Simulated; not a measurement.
Level of theory: DFT PBE, scalar-relativistic, plane waves, PAW. Settings: cutoff 420 eV, Γ-centred meshes spaced at most about 0.3 Å⁻¹, and about 0.25 Å⁻¹ or finer for metals (2π included), Gaussian smearing. No spin polarisation.

Energies over the elements count from the elements' standard structures at the same level (F₂ as a molecule), with no fitted energy shifts.

Temperature and zero-point effects are left out. Larger cells and other orderings weren't all tried, so the list isn't exhaustive. No dispersion correction is applied, so the spacing and binding between layers, chains or molecules are poorly described. An odd number of electrons in the primitive cell allows no gap without spin; a larger cell or a magnetic state could open one.

A search for B2F gave 5 distinct relaxed structures. Coordination counts F atoms around B (those within 1.25 times the shortest such distance or 1.15 times the sum of covalent radii, 1.27 where that leaves under three; the shortest distance is added where it exceeds 1.18 times the sum of covalent radii; a slash parts the counts of unlike sites). Cells relaxed within their symmetry can be saddle points.

Question: What is the best candidate for B2F?

Answer: The one with space group P3m1 (No. 156), reached from: random cell. It has a = 2.963 Å, c = 4.385 Å, 11.1 Å³/atom, no gap on the mesh. B on its first site is surrounded by 3 B at 1.76 Å; around B on its second site lie 1 F at 1.42 Å and 3 B at 1.76 Å; F is surrounded by 1 B at 1.42 Å. Its energy over the elements is −0.20 eV/atom. Whether it is stable depends on the other phases of the system, which aren't compared here. An observed structure of this formula, if there is one, may be missing.

```cif
data_structure
_symmetry_space_group_name_H-M 'P3m1'
_symmetry_Int_Tables_number 156
_cell_length_a 2.9633
_cell_length_b 2.9633
_cell_length_c 4.3849
_cell_angle_alpha 90.000
_cell_angle_beta 90.000
_cell_angle_gamma 120.000
_cell_volume 33.34
loop_
_atom_site_label
_atom_site_type_symbol
_atom_site_symmetry_multiplicity
_atom_site_Wyckoff_symbol
_atom_site_fract_x
_atom_site_fract_y
_atom_site_fract_z
_atom_site_occupancy
B1 B 1 b 0.33333 0.66667 0.76549 1
B2 B 1 a 0.00000 0.00000 0.67237 1
F1 F 1 a 0.00000 0.00000 0.34792 1
```

Question: How much higher is the Fm-3m structure with 12.5 Å³/atom and coordination B 4 from 2.3 Å (reached from: random cell)?

Answer: 2.37 eV/atom. It has no gap on its mesh.

Question: How much higher is the F-43m structure with 9.9 Å³/atom and coordination B 4 from 2.1 Å/6 from 2.5 Å (reached from: random cell)?

Answer: 1.65 eV/atom. It has no gap on its mesh.
